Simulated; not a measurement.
Mg: pressure and energy above lowest point against volume per atom

Equation of state of a cubic crystal from periodic Kohn-Sham density functional theory without spin; pressure of the converged LAPW basis. The results are calculated, by a development build.

Cell of the first row (space group Fm-3m, No. 225):
```
Mg
1.0
      0.0000     2.1990     2.1990
      2.1990     0.0000     2.1990
      2.1990     2.1990     0.0000
Mg
1
Direct
  0.00000 0.00000 0.00000
```

Settings of every row: formula Mg; structure type fcc; functional r2SCAN; spin treatment none; k mesh 13x13x13; occupation method fermi-dirac; occupation width 0.1 eV; datasets all-electron LAPW; dirac inner shells no; nucleus point.

Limits: a cubic model structure, not a phase known at ambient conditions.

```
row  volume per atom (Å³)  pressure (GPa)  energy above lowest point (meV/atom)
  1                21.266            2.97                                 12.96
  2                 21.96               ?                                     ?
  3                22.653           0.169                                     0
  4                23.346           -0.95                                  1.74
  5                 24.04          -1.916                                  8.01
```

Question: what pressure and energy above lowest point should row 2 give?

Worked fit of pressure. Take u = (V_r/V)^(2/3) − 1 with V_r = 22.999 Å³ an atom, which is twice the finite (Eulerian) strain; such expansions in the strain, on which the Birch-Murnaghan equation of state is built, carry the rest volume and the bulk modulus. The shown rows have u = 0.05362, 0.01016, -0.00993, -0.02908. Least squares give pressure = −0.4108 + 55.725 × u + 136.61 × u² GPa; a straight line predicts inner rows, each left out in turn, worse (root mean square 0.14 against 0.0014 GPa). The rows lie off it by 0.000, 0.000, 0.001, 0.000. The pressure vanishes at u = 0.0072, or V = 22.75 Å³ an atom, and there the bulk modulus at fixed shape and fractions is B = −V dP/dV = (2/3)(1 + u) dP/du = 38.7 GPa. The withheld row has u = 0.0313, so the fit gives −0.4108 + 55.725 × (0.0313) + 136.61 × (0.0313)² = 1.467 GPa.

The calculation gave 1.464 GPa. The fit lies 0.003 GPa (0.061 % of the column's range) above it; its largest miss of a shown row is 0.001 GPa.

Worked fit of energy above lowest point. Take u = (V_r/V)^(2/3) − 1 with V_r = 22.999 Å³ an atom, which is twice the finite (Eulerian) strain; such expansions in the strain, on which the Birch-Murnaghan equation of state is built, carry the rest volume and the bulk modulus. The shown rows have u = 0.05362, 0.01016, -0.00993, -0.02908. Least squares give energy above lowest point = 0.269 − 89.23 × u + 6078.9 × u² meV/atom; a straight line predicts inner rows, each left out in turn, worse (root mean square 6.3 against 0.029 meV/atom). The rows lie off it by 0.00, 0.01, -0.01, 0.01. Its lowest point lies at u = 0.0073, or V = 22.75 Å³ an atom, and the curvature there gives the bulk modulus at fixed shape and fractions, B = (4/9)(1 + u)² E″(u)/V = 38.6 GPa. The withheld row has u = 0.0313, so the fit gives 0.269 − 89.23 × (0.0313) + 6078.9 × (0.0313)² = 3.43 meV/atom.

The calculation gave 3.47 meV/atom. The fit lies 0.04 meV/atom (1.2 % of the value, 0.31 % of the column's range) below it; its largest miss of a shown row is 0.01 meV/atom.
